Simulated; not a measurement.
An ordered 4-atom cell of MgHfN₂ on the rocksalt lattice (R-3m), relaxed with r2SCAN. It is trigonal, R-3m (No. 166); a = 3.181 Å, c = 15.351 Å in the conventional setting, 11.21 Å³ an atom. Mg is surrounded by 6 N at 2.28 Å; Hf is surrounded by 6 N at 2.20 Å; N is surrounded by 3 Hf at 2.20 Å and 3 Mg at 2.28 Å.

The axes x, y and z are those of this cell:
```
CELL_PARAMETERS angstrom
1.59073 0.91841 5.11717
-1.59073 0.91841 5.11717
0.00000 -1.83681 5.11717
ATOMIC_POSITIONS crystal
Mg 0.00000 0.00000 0.00000
Hf 0.50000 0.50000 0.50000
N 0.24562 0.24562 0.24562
N 0.75438 0.75438 0.75438
```

Unstrained: PBE gives an indirect gap of 1.181 eV, from Γ to F; the least direct gap is 2.326 eV at F. With r2SCAN the valence top lies at Γ and the conduction bottom at F, 1.577 eV higher; the smallest vertical gap, at F, is 2.768 eV. HSE06 gives an indirect gap of 2.182 eV, from Γ to F; the least direct gap is 3.466 eV at F. Meshes: PBE 10×10×10, r2SCAN 10×10×10, HSE06 6×6×6. Strains are changes of length per length. After each strain the atoms were relaxed again with r2SCAN within the symmetry that the strain leaves, so tilts or polar shifts that break it weren't tested; points keep the names that they have in the unstrained zone. The calculation is spin-unpolarised, and the structure need not be a phase that has been made.

(1) Apply uniaxial +5.53 % along z, other directions held. How far does the gap move, against the unstrained cell?

(2) Estimate what isotropic -3.66 % on every length does to the gap.

Answers

(1) PBE: the gap goes from 1.181 to 1.080 eV (-0.101 eV); with r2SCAN the top three valence levels at Γ, grouped 2+1 from the top over 128 meV, become 2+1 over 535 meV. r2SCAN: the gap goes from 1.577 to 1.471 eV (-0.106 eV). HSE06: the gap goes from 2.182 to 2.072 eV (-0.110 eV). The r2SCAN energy rises by 38.6 meV an atom.

(2) PBE: the gap goes from 1.181 to 0.858 eV (-0.323 eV); with r2SCAN the top three valence levels at Γ, grouped 2+1 from the top over 128 meV, become 2+1 over 67 meV. r2SCAN: the gap goes from 1.577 to 1.251 eV (-0.326 eV). HSE06: the gap goes from 2.182 to 1.855 eV (-0.327 eV). The r2SCAN energy rises by 93.7 meV an atom.

No spin-orbit coupling is included; it can move band edges with weight on the heavy atoms by tenths of an eV.

The splittings at Γ are without spin-orbit coupling, which regroups them where it is of like size or larger.

Wall times with 4 atoms in the input: PBE single point (3 runs), 1 to 13 s each; r2SCAN single point (3 runs), 1.7 to 33 s each; HSE06 single point (3 runs), 33 s to 7.8 min each. They ran on 2 to 4 threads (processor not recorded). Each time covers all that its run computed. The program was a development build.
